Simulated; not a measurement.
# Ca3SnO: the cell at several levels of theory

The task here is to estimate one member of a computed series from the others.

The runs shown are made with an electronic-structure code. PAW datasets, plane waves, zero pressure. No spin polarisation and no zero-point or thermal motion; the cell was built from a prototype and may be hypothetical.

## The structure to begin with

This is the cell as the run starts from it, not yet at rest; its lengths are not the crystal's.

Space group Pm-3m (No. 221), cubic; conventional cell a = 4.568 Å, 19.06 Å³ an atom. Near Sn stand 12 Ca at 3.23 Å; near O stand 6 Ca at 2.28 Å; near Ca stand 2 O at 2.28 Å and 4 Sn at 3.23 Å.

The structure in full:

```cif
data_structure
_symmetry_space_group_name_H-M 'Pm-3m'
_symmetry_Int_Tables_number 221
_cell_length_a 4.5676
_cell_length_b 4.5676
_cell_length_c 4.5676
_cell_angle_alpha 90.000
_cell_angle_beta 90.000
_cell_angle_gamma 90.000
_cell_volume 95.29
loop_
_atom_site_label
_atom_site_type_symbol
_atom_site_symmetry_multiplicity
_atom_site_Wyckoff_symbol
_atom_site_fract_x
_atom_site_fract_y
_atom_site_fract_z
_atom_site_occupancy
Sn1 Sn 1 a 0.00000 0.00000 0.00000 1
O1 O 1 b 0.50000 0.50000 0.50000 1
Ca1 Ca 3 c 0.50000 0.50000 0.00000 1
```

Set-up of the first run:

Input file input.yaml:

```yaml
crystal:
  lattice:
    - [4.56759032, 0.0, 0.0]
    - [0.0, 4.56759032, 0.0]
    - [0.0, 0.0, 4.56759032]
  atoms:
    - { symbol: Sn, position: [0.0, 0.0, 0.0] }
    - { symbol: O, position: [0.5, 0.5, 0.5] }
    - { symbol: Ca, position: [0.5, 0.5, 0.0] }
    - { symbol: Ca, position: [0.5, 0.0, 0.5] }
    - { symbol: Ca, position: [0.0, 0.5, 0.5] }
kpoints:
  mp_grid: { grid: [6, 6, 6] }
hamiltonian:
  xc: pbe
scf:
  occupations: { method: fermi_dirac, width: 0.02 }
relax:
  f_tol: 0.005
  cell: {}
```

On the command line:

```
$ dft run input.yaml --threads 4 --pin off --max-ram 7372MiB --backend cpu --events-out ev --progress --plain --runs-dir out
```

Steps of the session up to this table: Relaxing with PBE; r2SCAN: cell and atoms; Relaxing with PBEsol; Relaxing with LDA.

One table of the session follows, with a row left open; its other results are not shown here.

| level | a (Å) | volume (Å³/atom) |
| --- | --- | --- |
| PBE | 4.843 | 22.713 |
| r2SCAN | 4.817 | 22.361 |
| PBEsol | 4.775 | 21.780 |
| LDA | ? | ? |

**Question.** Estimate the row for LDA.

**Answer.** a (Å): 4.705; volume (Å³/atom): 20.835. In the column «a (Å)» it is the lowest.

The first relaxation changed the volume by +19.2 % from the start. The volume runs from LDA (least) to PBE (most), a spread of 9.0 %, or 2.9 % in length if all axes shared it alike.

Wall time of the runs with 5 atoms in the input: PBEsol relaxation, 3.9 s; LDA relaxation, 5 s; PBE relaxation, 5.2 s; r2SCAN relaxation, 8.3 s. They ran on 4 threads of Arm Neoverse V2. This isn't a like-for-like benchmark. The hosts were shared, so the times are rough. The program was a development build.
